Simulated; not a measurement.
# Relaxation of SnIr

Aim: in SnIr, a known structure type filled with other elements, at an estimated volume, relax cell and atoms, then read levels, charges and fields where it ends.

Method: DFT, PBE, no spin polarisation, plane waves, PAW.

## Step 1: The system as given

Symmetry: P6_3/mmc, No. 194, hexagonal system. The conventional cell has a = 4.125 Å, b = 4.125 Å, c = 5.270 Å, α = 90.00°, β = 90.00°, γ = 120.00°. Ir (site symmetry -3m) is surrounded by 2 Ir at 2.63 Å and 6 Sn at 2.72 Å. Sn (site symmetry -6m2) is surrounded by 6 Ir at 2.72 Å.

Coordinates:

```cif
data_structure
_symmetry_space_group_name_H-M 'P 1'
_symmetry_Int_Tables_number 1
_cell_length_a 4.1247
_cell_length_b 4.1247
_cell_length_c 5.2696
_cell_angle_alpha 90.000
_cell_angle_beta 90.000
_cell_angle_gamma 120.000
_cell_volume 77.64
loop_
_atom_site_label
_atom_site_type_symbol
_atom_site_fract_x
_atom_site_fract_y
_atom_site_fract_z
_atom_site_occupancy
Ir1 Ir 0.00000 0.00000 0.00000 1
Ir2 Ir 0.00000 0.00000 0.50000 1
Sn1 Sn 0.33330 0.66670 0.25000 1
Sn2 Sn 0.66660 0.33330 0.75000 1
```

It starts from an earlier solution of the starting cell (checkpoint.read).

## Step 2: The relaxation

input.yaml

```yaml
crystal:
  lattice:
    - [4.124664, 0.0, 0.0]
    - [-2.062332, 3.572066, 0.0]
    - [0.0, 0.0, 5.269608]
  atoms:
    - { symbol: Ir, position: [0.0, 0.0, 0.0] }
    - { symbol: Ir, position: [0.0, 0.0, 0.5] }
    - { symbol: Sn, position: [0.3333, 0.6667, 0.25] }
    - { symbol: Sn, position: [0.6666, 0.3333, 0.75] }
  symmetry: { tolerance: 0.0003 }
kpoints:
  mp_grid: { grid: [9, 9, 7], shift: [0, 0, 0] }
magnetization:
  spin_polarized: false
scf:
  occupations: { method: fermi_dirac, width: 0.1229 }
  lower_state_search: "off"
hamiltonian:
  pseudopotentials: { kind: paw }
  xc: pbe
basis:
  ecutwfc: 420
  fft_grid_basis: typed
relax:
  max_steps: 40
  cell: { p_target: 0.0 }
  f_tol: 0.03
output:
  forces: true
  stress: true
  eigenvalues: true
  bader: true
  populations: true
  elf: true
  write_potential: true
  volumetric_format: npy
  dos:
    e_range: [-12, 8]
    de: 0.05
    projected: { site_lists: { Ir: [Ir], Sn: [Sn] } }
  write_density: true
checkpoint:
  read: saved_state
```

The run is started by

```sh
dft run input.yaml --threads 2 --pin off --max-ram 3584MiB --backend cpu --events-out ev --progress --plain --runs-dir out
```

Log (excerpt; [...] marks lines left out):

```text
Warning: the atoms were moved onto the symmetric positions of the space group found under crystal.symmetry.tolerance 3.0e-4 (fractional; no operation is sought that the atoms, as they stand in a round, miss by more than twice it, and no atom is moved by as much as it), and the run uses [...]
Warning: checkpoint.read: basis.xc_grid differs: saved 1, current 2 (points along each axis for each point of the dense box; where the key is left out runs that use forces, runs that use the stress, dielectric runs by a finite field, finite-displacement phonons, runs of [...]
Warning: RAYON_NUM_THREADS=2 ignored (pool sized by the plan → 2); use --threads N
[...]
Pseudopotentials: kind: paw
Pseudopotential: Ir, paw, valence charge 17, recommended cutoff 420 eV (normal), Ir.paw
Pseudopotential: Sn, paw, valence charge 14, recommended cutoff 420 eV (normal), Sn.paw
Functional definition: PBE
[...]
Crystal: 4 atoms, lattice volume = 77.640 Å³
Basis set: ecut = 420 eV, 1529 PW (Γ), exchange–correlation on 60×60×72 points (8 copies of the dense FFT grid, shifted against one another)
Bands: 38, of which v1, the nominal top of the filled ones, is band 31 counted from 1 (30 counted from 0)
Symmetry: 24 space group operations
Space group: P63/mmc (ITA 194), of the structure as read, at distance tolerance 1.3e-3 Å
k-points: 48 of 567
[...]
SCF iter   1: F=—  HF=-35919.677946 eV  |F-HF|=—  |Δ(HF+E_count)|=         —  Δρ=1.06e-3  dr2=5.64e-4  ethr=8.98e-7  ⟨swp⟩=3.1  Hψ=10930  notcnv=0
[...]
relax step   1: F+E_penalty+E_count = -35919.67839080 eV  Δ(F+E_penalty+E_count) = +0.000e0 eV  max|allowed force component| = 1.099e-17 eV/Å  Δτ_max = 0.0000 Å  P = +7.332 GPa  Ω = 77.640 Å³  (6 SCF iters, dr2 threshold 1.00e-7 eV, accepted)
[...]
relax step   2: F+E_penalty+E_count = -35919.81735764 eV  Δ(F+E_penalty+E_count) = -1.390e-1 eV  max|allowed force component| = 8.674e-18 eV/Å  Δτ_max = 0.0000 Å  P = -4.007 GPa  Ω = 82.677 Å³  energy of the carried Pulay correction = -3.157e-3 eV  (6 SCF iters, dr2 threshold 4.00e-7 eV, accepted)
[...]
relax step   3: F+E_penalty+E_count = -35919.87636664 eV  Δ(F+E_penalty+E_count) = -5.901e-2 eV  max|allowed force component| = 4.626e-18 eV/Å  Δτ_max = 0.0000 Å  P = -1.369 GPa  Ω = 80.810 Å³  energy of the carried Pulay correction = -2.032e-3 eV  (6 SCF iters, dr2 threshold 4.00e-7 eV, accepted)
[...]
SCF iter   3: F=—  HF=-35919.892999 eV  |F-HF|=—  |Δ(HF+E_count)|=   4.88e-4  Δρ=2.38e-4  dr2=5.15e-5  ethr=2.85e-6  ⟨swp⟩=2.0  Hψ=2369  notcnv=0
```

## Step 3: More of the same log: semilocal partner

The log, continued (excerpt; [...] marks lines left out):

```text
SCF iter   4: F=—  HF=-35919.893041 eV  |F-HF|=—  |Δ(HF+E_count)|=   4.15e-5  Δρ=5.59e-5  dr2=2.90e-6  ethr=8.30e-8  ⟨swp⟩=2.5  Hψ=2949  notcnv=0
[...]
relax step   4: F+E_penalty+E_count = -35919.89304153 eV  Δ(F+E_penalty+E_count) = -1.667e-2 eV  max|allowed force component| = 2.082e-17 eV/Å  Δτ_max = 0.0000 Å  P = -0.154 GPa  Ω = 79.803 Å³  energy of the carried Pulay correction = -1.426e-3 eV  (6 SCF iters, dr2 threshold 4.00e-7 eV, accepted)
[...]
relax step   6: F+E_penalty+E_count = -35919.89372127 eV  Δ(F+E_penalty+E_count) = -2.943e-5 eV  max|allowed force component| = 1.272e-17 eV/Å  Δτ_max = 0.0000 Å  P = -0.002 GPa  Ω = 79.779 Å³  energy of the carried Pulay correction = -1.408e-3 eV  (6 SCF iters, accepted)
[...]
  cell:  # Å, volume = 79.7795 Å³
    - [4.039146163000215, 1.2413925916339364e-34, 0.0]
    - [-2.0195730815001074, 3.498003186756627, 0.0]
    - [0.0, 0.0, 5.646527325468135]
  atoms:
    - { symbol: Ir, position: [-1.3877787807814457e-17, 5.0329023567313445e-34, 2.8933737372999315e-35] }
    - { symbol: Ir, position: [-1.3877787807814457e-17, -2.1643796855632224e-34, 0.5] }
    - { symbol: Sn, position: [0.33333333333333337, 0.6666666666666667, 0.25] }
    - { symbol: Sn, position: [0.6666666666666667, 0.33333333333333337, 0.75] }
--- Löwdin populations: 4 sites ---
  site symbol       q [e]
     0     Ir     16.9048
     1     Ir     16.9048
     2     Sn     13.9440
     3     Sn     13.9440
  spilling = 0.004876 (of n_electrons = 62.000000)
--- Bader charges: 4 sites ---
  site symbol  charge [e]  shift [e]
     0     Ir     -0.8594     0.0019
     1     Ir     -0.8594     0.0019
     2     Sn      0.8594     0.0019
     3     Sn      0.8594     0.0019
  estimated error of the sums over rays = 4.8e-4 e
```

Wall time 72 s (2 threads of Arm Neoverse N1, shared host); peak memory 0.48 GiB.

The steps of the relaxation:

```
step  energy from step 1 (eV/cell)  largest force component (eV/Å)  pressure (GPa)  volume (Å³)
   1                        0.0000                          0.0000            7.33        77.64
   2                       -0.1390                          0.0000           -4.01        82.68
   3                       -0.1980                          0.0000           -1.37        80.81
   4                       -0.2147                          0.0000           -0.15        79.80
   5                       -0.2153                          0.0000           -0.07        79.81
   6                       -0.2153                          0.0000            0.00        79.78
   7                       -0.2172                          0.0000            0.00        79.78
```

Step 1 is the start. Step 7 repeats the geometry before on a plane-wave basis chosen anew for that cell, so the energy can jump there without any move; the table keeps such jumps.

| input's cell | before | after | change |
| --- | --- | --- | --- |
| a (Å) | 4.125 | 4.039 | -2.1 % |
| b (Å) | 4.125 | 4.039 | -2.1 % |
| c (Å) | 5.270 | 5.647 | +7.2 % |
| volume (Å³/atom) | 19.41 | 19.94 | +2.8 % |

## Step 4: Density of states

Counts of states in windows (eV from the Fermi level; tetrahedra), total and projected:

```
from    to  total  Ir s  Ir d  Sn s  Sn p
-4.5  -4.0   1.83  0.09  1.01  0.06  0.65
-4.0  -3.5   2.18  0.06  1.56  0.03  0.50
-3.5  -3.0   2.02  0.07  1.45  0.02  0.45
-3.0  -2.5   2.28  0.03  1.71  0.04  0.47
-2.5  -2.0   2.55  0.07  1.86  0.06  0.51
-2.0  -1.5   3.01  0.07  2.48  0.04  0.35
-1.5  -1.0   2.85  0.10  2.42  0.03  0.24
-1.0  -0.5   2.04  0.04  1.75  0.04  0.18
-0.5   0.0   1.22  0.03  0.88  0.06  0.22
 0.0   0.5   0.74  0.03  0.39  0.05  0.24
 0.5   1.0   0.87  0.03  0.41  0.06  0.34
 1.0   1.5   0.76  0.02  0.32  0.07  0.31
 1.5   2.0   0.86  0.03  0.34  0.10  0.36
 2.0   2.5   0.73  0.02  0.27  0.08  0.31
 2.5   3.0   0.67  0.03  0.20  0.08  0.31
 3.0   3.5   0.91  0.06  0.26  0.16  0.37
```

## Step 5: Charges

Gathered by element (positive charge: electrons given up): Löwdin charges also hold the electrons that the projection spills.

```csv
element,atoms,Bader charge (e),Bader volume (Å³),Löwdin charge (e)
Ir,2,-0.86,22.1,+0.09
Sn,2,+0.86,17.8,+0.06
```

The Löwdin projection spills 0.5 % of the electrons and depends on the orbitals chosen; where it disagrees with Bader's partition, neither is an observable.

## Step 6: Fields in real space

Maps in the plane spanned by a and b at height 0.000 along c (axes of the input's cell), one cell: a runs left to right (12 points from zero), b bottom to top (12 points), 120° apart. These are the smooth PAW fields, not the true ones near the nuclei.

Valence density. Values in e/Å³, 12 rows by 12 columns:
```
8.43 5.15 1.33 0.39 0.19 0.14 0.14 0.19 0.39 1.33 5.14 8.43
3.71 1.33 0.45 0.23 0.16 0.14 0.16 0.23 0.45 1.32 3.71 5.14
0.78 0.39 0.23 0.16 0.14 0.14 0.16 0.23 0.39 0.78 1.32 1.33
0.27 0.19 0.16 0.14 0.14 0.14 0.16 0.19 0.27 0.39 0.45 0.39
0.16 0.14 0.14 0.14 0.14 0.14 0.14 0.16 0.19 0.23 0.23 0.19
0.13 0.14 0.16 0.16 0.16 0.14 0.13 0.14 0.16 0.16 0.16 0.14
0.16 0.19 0.23 0.23 0.19 0.16 0.14 0.14 0.14 0.14 0.14 0.14
0.27 0.39 0.45 0.39 0.27 0.19 0.16 0.14 0.14 0.14 0.16 0.19
0.78 1.33 1.32 0.78 0.39 0.23 0.16 0.14 0.14 0.16 0.23 0.39
3.71 5.14 3.71 1.32 0.45 0.23 0.16 0.14 0.16 0.23 0.45 1.33
8.43 8.43 5.14 1.33 0.39 0.19 0.14 0.14 0.19 0.39 1.33 5.15
8.96 8.43 3.71 0.78 0.27 0.16 0.13 0.16 0.27 0.78 3.71 8.43
```

ELF. Ten even steps from '0' (0.22) to '9' (0.66):
```
894110011498
942210122499
212100121244
111000111121
000000001221
001110001110
012210000000
112111100011
244212100121
999422101224
889411001149
189210001298
```

Atoms within 0.2 Å of the plane, in fractions of a and b: Ir at (1.00, 0.00).

## Step 7: Results

| quantity | value |
| --- | --- |
| moves | 5 |
| energy gained | 53.8 meV/atom |
| largest move | 0.00 Å |
| space group (0.01 Å), before / after | P6_3/mmc / P6_3/mmc |
| cell | a = 4.039 Å, b = 4.039 Å, c = 5.647 Å, α = 90.00°, β = 90.00°, γ = 120.00° |
| volume | 19.94 Å³/atom (+2.8 %) |
| pressure at the end | 0.00 GPa |
| formation energy (elements from separate runs) | -0.20 eV/atom |
| character | metal |
| density of states, mean within 0.25 eV of the Fermi level | 1.7 per eV per cell |
| Bader charges | Ir -0.86, Sn +0.86 e |

What this shows: The volume grew by 2.8 %, and the atoms end where they began within the cell; the energy fell by 53.8 meV per atom. The shape changed more than that tells: the edges moved by -2, -2, +7 %. The run held to 24 symmetry operations, so a lower structure without them is not ruled out. It is a metal; within 0.25 eV of the Fermi level the density of states averages 1.7 per eV per cell, mostly Ir d (57 %) and Sn p (29 %). By Bader's partition Sn gives up most (+0.86 e) and Ir takes most (-0.86 e). Set against separate runs on the elements (Ir fcc, alpha-Sn (diamond)), it forms at -0.20 eV per atom, so it holds against falling apart into elements.
